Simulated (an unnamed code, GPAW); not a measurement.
# CrTe$_{2}$ with PBE in single-zeta orbitals from a Python script

These are simulated results from GPAW 26.7.0, not measurements. The cell was built from a prototype and was relaxed with r2SCAN in plane waves (unnamed code). It may be hypothetical. It is a single sheet, repeated along a and b, with vacuum along c. All runs are without spin polarisation, and a magnetic state may lie lower.

In-plane lattice: a = 3.495 Å, b = 3.495 Å, γ = 120.0°; thickness between the outer nuclei 3.37 Å. Around Cr lie 6 Te at 2.63 Å; around Te lie 3 Cr at 2.63 Å.

The basis is minimal: single zeta, one radial function for each shell that the log's basis lists. It describes the filled bands fairly and the empty ones poorly.

Input script:

```python
import json
from ase import Atoms
from gpaw import GPAW, PW, FermiDirac

atoms = Atoms(['Cr', 'Te', 'Te'],
              cell=[[3.495127, 0.0, 0.0], [-1.747563, 3.026869, 0.0], [0.0, 0.0, 30.542887]],
              scaled_positions=[[-0.0, -0.0, 0.294668], [0.333333, 0.666667, 0.349889], [0.666667, 0.333333, 0.239446]],
              pbc=True)
calc = GPAW(mode='lcao', basis='sz(dzp)', h=0.2, xc='PBE', kpts={'size': (6, 6, 1), 'gamma': True},
            occupations=FermiDirac(0.02), maxiter=100, legacy_gpaw=True, txt='gpaw.txt')
atoms.calc = calc
res = {'energy': atoms.get_potential_energy(force_consistent=True)}
res['electrons'] = calc.get_number_of_electrons()
res['k'] = calc.get_ibz_k_points().tolist()
res['levels'] = [calc.get_eigenvalues(kpt=i).tolist() for i in range(len(res['k']))]
points = [[0.0, 0.0, 0.0], [0.5, 0.0, 0.0], [0.333333, 0.333333, 0.0]]
bands = calc.fixed_density(kpts=points, symmetry='off', txt='bands.txt')
res['points'] = [bands.get_eigenvalues(kpt=i).tolist() for i in range(len(points))]
json.dump(res, open('results.json', 'w'))
print('free energy (eV):', round(res['energy'], 5))
```

Command: `python run.py`.

The log gpaw.txt, trimmed of paths, versions and times, then the last line on the terminal. An iter line gives the energy in eV and the logarithms of the changes of orbitals (plane waves alone) and density (c: converged):

```
___ ___ ___ _ _ _
 |   |   |_  | | | |

 | | | | | . | | | |

 |__ |  _|___|_____|  26.7.0
 |___|_|

Input parameters:
  basis: sz(dzp)
  h: 0.2
  kpts: {gamma: True,
         size: (6, 6, 1)}
  maxiter: 100
  mode: lcao
  occupations: {fixmagmom: False,
                name: fermi-dirac,
                width: 0.02}
  xc: PBE

System changes: positions, numbers, cell, pbc, initial_charges, initial_magmoms

Initialize ...

species:
  Cr:
    name:    Chromium
    Z:       24.0
    valence: 6
    core:    18
    charge:  0.0  # [|e|]
    compensation charges:
      type: gauss
      rc: 0.35  # [Å]
      lmax: 2
    cutoffs:
      filter: 2.14  # [Å]
      core: 3.04  # [Å]
    projectors
    | kind |    occ | energy [eV] | rcut [Å] |

    |------|--------|-------------|----------|

    |   4s |  1.000 |      -4.007 |    1.164 |

    |   4p |  0.000 |      -0.989 |    1.217 |

    |   3d |  5.000 |      -2.913 |    1.111 |

    |    s |        |      23.205 |    1.164 |

    |    p |        |      26.223 |    1.217 |

    |    d |        |      24.299 |    1.111 |

    LCAO basis set for Cr:
      Name: sz(dzp)
      Number of radial functions: 2
      Number of spherical harmonics: 6
        l=0, rc=9.8906 Bohr: 4s-sz confined orbital
        l=2, rc=6.6406 Bohr: 3d-sz confined orbital
      Number of RI-basis functions 0

  Te:
    name:    Tellurium
    Z:       52.0
    valence: 6
    core:    46
    charge:  0.0  # [|e|]
    compensation charges:
      type: gauss
      rc: 0.36  # [Å]
      lmax: 2
    cutoffs:
      filter: 2.09  # [Å]
      core: 3.17  # [Å]
    projectors
    | kind |    occ | energy [eV] | rcut [Å] |

    |------|--------|-------------|----------|

    |   5s |  2.000 |     -15.089 |    1.180 |

    |   5p |  4.000 |      -5.955 |    1.196 |

    |    s |        |      12.123 |    1.180 |

    |    p |        |      21.256 |    1.196 |

    |    d |        |       0.000 |    1.238 |

    LCAO basis set for Te:
      Name: sz(dzp)
      Number of radial functions: 2
      Number of spherical harmonics: 4
        l=0, rc=6.2500 Bohr: 5s-sz confined orbital
        l=1, rc=8.0156 Bohr: 5p-sz confined orbital
      Number of RI-basis functions 0

Reference energy: -398163.744317  # eV

Spin-paired calculation

Convergence criteria:
 Maximum [total energy] change in last 3 cyles: 0.0005 eV / valence electron
 Maximum integral of absolute [dens]ity change: 0.0001 electrons / valence electron
 Maximum integral of absolute [eigenst]ate change: 4e-08 eV^2 / valence electron
 Maximum number of scf [iter]ations: 100
 (Square brackets indicate name in SCF output, whereas a 'c' in
 the SCF output indicates the quantity has converged.)

Symmetries present (total): 1

  ( 1  0  0)
  ( 0  1  0)
  ( 0  0  1)

36 k-points: 6 x 6 x 1 Monkhorst-Pack grid + [1/12,1/12,0.000000]
20 k-points in the irreducible part of the Brillouin zone
       k-points in crystal coordinates                weights
   0:     0.00000000    0.00000000    0.00000000          1/36
   1:     0.00000000    0.16666667    0.00000000          2/36
   2:     0.00000000    0.33333333    0.00000000          2/36
   3:     0.00000000    0.50000000    0.00000000          1/36
   4:     0.16666667   -0.33333333    0.00000000          2/36
   5:     0.16666667   -0.16666667    0.00000000          2/36
   6:     0.16666667    0.00000000    0.00000000          2/36
   7:     0.16666667    0.16666667    0.00000000          2/36
   8:     0.16666667    0.33333333    0.00000000          2/36
   9:     0.16666667    0.50000000    0.00000000          2/36
          ...
  19:     0.50000000    0.50000000    0.00000000          1/36

Wave functions: LCAO
  Diagonalizer: Serial LAPACK
  Atomic Correction: dense with blas
  Data-type: complex

Occupation numbers: Fermi-Dirac:
  width: 0.0200  # eV

Eigensolver
   LCAO using direct dense diagonalizer

Densities:
  Coarse grid: 16*16*152 grid
  Fine grid: 32*32*304 grid
  Total Charge: 0.000000

Density mixing:
  Method: separate
  Backend: msr1
  Linear mixing parameter: 0.05
  old densities: 10
  Width of damping distribution: 1.1
  Damping of long wavelength oscillations: 20

Hamiltonian:
  XC and Coulomb potentials evaluated on a 32*32*304 grid
  Using the PBE Exchange-Correlation functional
  Interpolation: tri-quintic (5. degree polynomial)
  Poisson solver: FastPoissonSolver using
    Stencil: 8*3+1=25 point O(h^6) finite-difference Laplacian
    FFT axes: [np.int64(0), np.int64(1), np.int64(2)]
    FST axes: []

XC parameters: PBE with 2 nearest neighbor stencil

Total number of cores used: 1

Number of atoms: 3
Number of atomic orbitals: 14
Number of bands in calculation: 14
Number of valence electrons: 18
Bands to converge: occupied
Positions:
   0 Cr     0.000000    0.000000    9.000011    ( 0.0000,  0.0000,  0.0000)
   1 Te    -0.000001    2.017914   10.686620    ( 0.0000,  0.0000,  0.0000)
   2 Te     1.747565    1.008955    7.313372    ( 0.0000,  0.0000,  0.0000)

Unit cell:
           periodic     x           y           z      points  spacing
  1. axis:    yes    3.495127    0.000000    0.000000    16     0.1892
  2. axis:    yes   -1.747563    3.026869    0.000000    16     0.1892
  3. axis:    yes    0.000000    0.000000   30.542887   152     0.2009

  Lengths:   3.495127   3.495127  30.542887
  Angles:   90.000000  90.000000 119.999991

Effective grid spacing dv^(1/3) = 0.2025

iter:   1   -14.146992        c
iter:   2   -13.469047        c -1.09
iter:   3   -13.191014        c -1.28
iter:   4   -13.291289        c -1.37
iter:   5   -13.096920        c -1.42
iter:   6   -13.092346        c -2.23
iter:   7   -13.091468c       c -2.54
iter:   8   -13.091482c       c -3.12
iter:   9   -13.091447c       c -3.15
iter:  10   -13.091446c       c -3.84
iter:  11   -13.091439c       c -3.97
iter:  12   -13.091439c       c -4.82c

Converged after 12 iterations.

Energy contributions relative to reference atoms: (reference = -398163.744317)

Kinetic:        +65.431686
Potential:      -61.694433
External:        +0.000000
XC:             -16.960449
Entropy (-ST):   -0.003682
Local:           +0.133597
SIC:             +0.000000
--------------------------
Free energy:    -13.093281
Extrapolated:   -13.091439

Showing only first 2 kpts
 Kpt  Band  Eigenvalues  Occupancy
  0     7     -2.83980    2.00000
  0     8     -2.58496    2.00000
  0     9     -0.52233    0.00000
  0    10     -0.52212    0.00000

  1     7     -3.16165    2.00000
  1     8     -2.70329    2.00000
  1     9     -1.55814    0.00000
  1    10     -0.76481    0.00000

Fermi level: -2.17436

No gap
No difference between direct/indirect transitions

free energy (eV): -13.09328
```

The gap in the log is over the mesh alone; results.json adds the listed points. PBE in single-zeta orbitals gives no gap (an overlap of 0.02 eV at the points read). On the same cell, plane-wave PBE (unnamed code, 12×12×1 k points and the special points) gives no gap (an overlap of 0.04 eV at the points read) and r2SCAN no gap (an overlap of 0.05 eV at the points read); on shared hosts these took about 15 and 40 core-seconds on the 3-atom cell. Spin-orbit coupling, left out in all these runs, can cut or reorder the gap by tenths of an eV, up to about 1 eV with Pb or Bi.

Spin-orbit coupling is left out, which matters wherever the heavy atoms make up the band edges.
